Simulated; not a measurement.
## 4 guesses for HfCl4F and where they end

These are results of an electronic-structure code, DFT PBE, scalar-relativistic, plane waves, PAW, not measurements. Settings: cutoff 420 eV, Γ-centred meshes spaced at most about 0.3 Å⁻¹, and about 0.25 Å⁻¹ or finer for metals (2π included), Gaussian smearing. No spin polarisation in the final relaxations.

Each guess was relaxed in cell and atoms at zero pressure, within the symmetry of its start. All energies are static (0 K, no zero-point motion). Coordination counts Cl or Hf atoms around F (for each partner element, those within 1.25 times its shortest distance or 1.15 times the sum of covalent radii, where it is the nearest in units of that sum or under 1.3; the shortest distance is added where it is long for a bond).

```tsv
guess	made from	start group	V start (Å³/atom)	end group	V end (Å³/atom)	coordination at the end	gap on mesh (eV)	E over the lowest end (meV/atom)
1	DyCdNi4 type	F-43m	22.8	F-43m	19.2	F 4 from 3.3 Å	0	1204
2	Mg4SiGe type	P4/mmm	30.5	P4/mmm	22.4	F 8 from 3.0 Å	0	0
3	LaPrC4 type	P4/mmm	21.8	P4/mmm	22.7	F 2 from 2.4 Å	0	541
4	NbMoSe4 type	P-6m2	22.4	?	?	?	?	?
```

Guess 4 as it starts:

```
CELL_PARAMETERS angstrom
3.40383 0.00000 0.00000
-1.70192 2.94781 0.00000
0.00000 0.00000 13.40934
ATOMIC_POSITIONS crystal
Hf 0.33333 0.66667 0.50000
Cl 0.00000 0.00000 0.12088
Cl 0.66667 0.33333 0.37361
Cl 0.66667 0.33333 0.62639
Cl 0.00000 0.00000 0.87912
F 0.33333 0.66667 0.00000
```

Task: Predict the end of this guess and its energy over the lowest end.

Result: It ends in space group P-6m2 (No. 187), with a = 3.315 Å, c = 13.154 Å, 20.9 Å³/atom and no gap. It lies 0.70 eV/atom over the lowest end, above guess 3 and below guess 1. Counting Cl or Hf atoms around F, this end has F 6 from 2.6 Å and the lowest (guess 2) has F 8 from 3.0 Å.

```cif
data_structure
_symmetry_space_group_name_H-M 'P-6m2'
_symmetry_Int_Tables_number 187
_cell_length_a 3.3151
_cell_length_b 3.3151
_cell_length_c 13.1543
_cell_angle_alpha 90.000
_cell_angle_beta 90.000
_cell_angle_gamma 120.000
_cell_volume 125.20
loop_
_atom_site_label
_atom_site_type_symbol
_atom_site_symmetry_multiplicity
_atom_site_Wyckoff_symbol
_atom_site_fract_x
_atom_site_fract_y
_atom_site_fract_z
_atom_site_occupancy
Hf1 Hf 1 b 0.00000 0.00000 0.50000 1
Cl1 Cl 2 i 0.66667 0.33333 0.13866 1
Cl2 Cl 2 h 0.33333 0.66667 0.36980 1
F1 F 1 a 0.00000 0.00000 0.00000 1
```

The zero of energy is the elements' standard structures at the same level (Cl₂, F₂ as molecules); no fitted shifts are applied.

Task: Is the lowest end bound against the elements?

Result: Yes: its formation energy is −1.14 eV/atom. Whether it is stable depends on the other phases of the system, which aren't compared here.

No dispersion correction is applied, so the spacing and binding between layers, chains or molecules are poorly described (P4/mmm at 22.4 Å³/atom, P-6m2), and this can change margins and order among such cells. These runs have no spin–orbit coupling, which can matter for Hf. In P4/mmm at 22.4 Å³/atom, P4/mmm at 22.7 Å³/atom, P-6m2, F-43m an odd number of electrons in the primitive cell allows no gap without spin; a larger cell or a magnetic state could open one. A magnetic state wasn't ruled out in cells without spin, among them P4/mmm at 22.4 Å³/atom, P-6m2, F-43m. Cells relaxed within their symmetry can be saddle points. A lower structure may well exist outside this small set. Some candidate types were left out of the draw beforehand, so a known form may be missing.

Time and hardware: 4 of the runs behind this (PBE cell relaxation; inputs of 6 atoms) needed 30 s to 2.3 min of wall time each, on one thread of Intel Xeon Platinum 8259CL (Skylake/Cascade Lake). Launch command: `dft run input.yaml --threads 1 --pin off --max-ram 2560MiB --backend cpu --events-out ev --progress --plain --runs-dir out`. The hosts were shared with other jobs. The program was a development build.
